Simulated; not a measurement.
# Mg5SnN2 polymorphs, one row open

The calculation used DFT PBE, scalar-relativistic, plane waves, PAW. All cells share a 420 eV cutoff and Γ-centred k meshes spaced at most about 0.3 Å⁻¹ (about 0.25 or finer for metals, 2π included). No spin polarisation.

All energies are static (0 K, no zero-point motion). Rows are sorted by volume; energies count from the lowest form computed. Coordination counts Mg or Sn atoms around N (for each partner element, those within 1.25 times its shortest distance or 1.15 times the sum of covalent radii, where it is the nearest in units of that sum or under 1.3; a slash parts the counts of unlike sites).

| row | form | source | atoms | coordination | V (Å³/atom) | gap on mesh (eV) | ΔE (meV/atom) |
| --- | --- | --- | --- | --- | --- | --- | --- |
| 1 | I4/mcm | invented | 16 | N 8 | 15.7 | 0 | ? |
| 2 | I4/mmm | invented | 8 | N 5 | 16.9 | 0 | 84 |
| 3 | P3m1 | invented | 8 | N 5/6 | 17.7 | 0 | 0 |
| 4 | Pmm2 | invented | 8 | N 5 | 18.2 | 0 | 5 |
| 5 | P4/mmm | invented | 8 | N 5 | 18.7 | 0 | 104 |
| 6 | Cmcm | invented | 16 | N 5 | 19.5 | 0 | 16 |

The cell of row 1:

```xyz
16
Lattice="-3.1749 3.1749 6.2175 3.1749 -3.1749 6.2175 3.1749 3.1749 -6.2175" Properties=species:S:1:pos:R:3 pbc="T T T"
Mg    2.2024    0.9724    4.8310
Mg    2.2024    0.9724    7.6040
Mg    0.9724    2.2024   -1.3865
Mg    0.9724    2.2024    1.3865
Mg    4.1473    0.9724   -1.3865
Mg    4.1473    0.9724    1.3865
Mg    0.0000    0.0000    0.0000
Mg   -0.9724    2.2024    4.8310
Mg   -0.9724    2.2024    7.6040
Mg    0.0000    0.0000    6.2175
Sn    0.0000    0.0000    3.1088
Sn    0.0000    0.0000    9.3263
N     1.0501    2.1247    6.2175
N     2.1247    1.0501    0.0000
N     2.1247   -1.0501    6.2175
N     1.0501    4.2250    0.0000
```

Question: How far above the lowest form does the open row lie?

Answer: 85 meV/atom, which puts it level, within the accuracy, with row 2 and below row 5. Counting Mg or Sn atoms around N, row 1 has N 8 and the lowest form (row 3) has N 5/6.

An observed structure of this formula, if there is one, may be missing.

The k mesh leaves some 4 meV/atom of noise in the energy of each metallic cell. Cells relaxed within their symmetry can be saddle points. Some types were kept out of the candidates beforehand, so the set may lack a known form.

The open row is the densest form yet lies 85 meV/atom above the lowest, so close packing does not pay here. In its cell nitrogen touches only magnesium, and tin too sits among magnesium, as expected for a nitride stannide with N³⁻ and Sn⁴⁻. Eight magnesium neighbours are many for so small an anion, which prefers six in Mg3N2; the crowding probably stretches some Mg–N contacts and costs more than the extra neighbours return. Coordination alone does not set the order, however: rows 2, 4, 5 and 6 all have N 5 but split into a low and a high pair. Rows 3 and 4 are too close to rank.

With these charges the formula is electron-precise, so the zero gaps are no proof of metallic character. Broad Mg and Sn bands may truly overlap, but PBE also tends to close small gaps, as in Mg2Sn. Whether any of these forms would survive against decomposition into Mg3N2 and Mg2Sn remains untested.
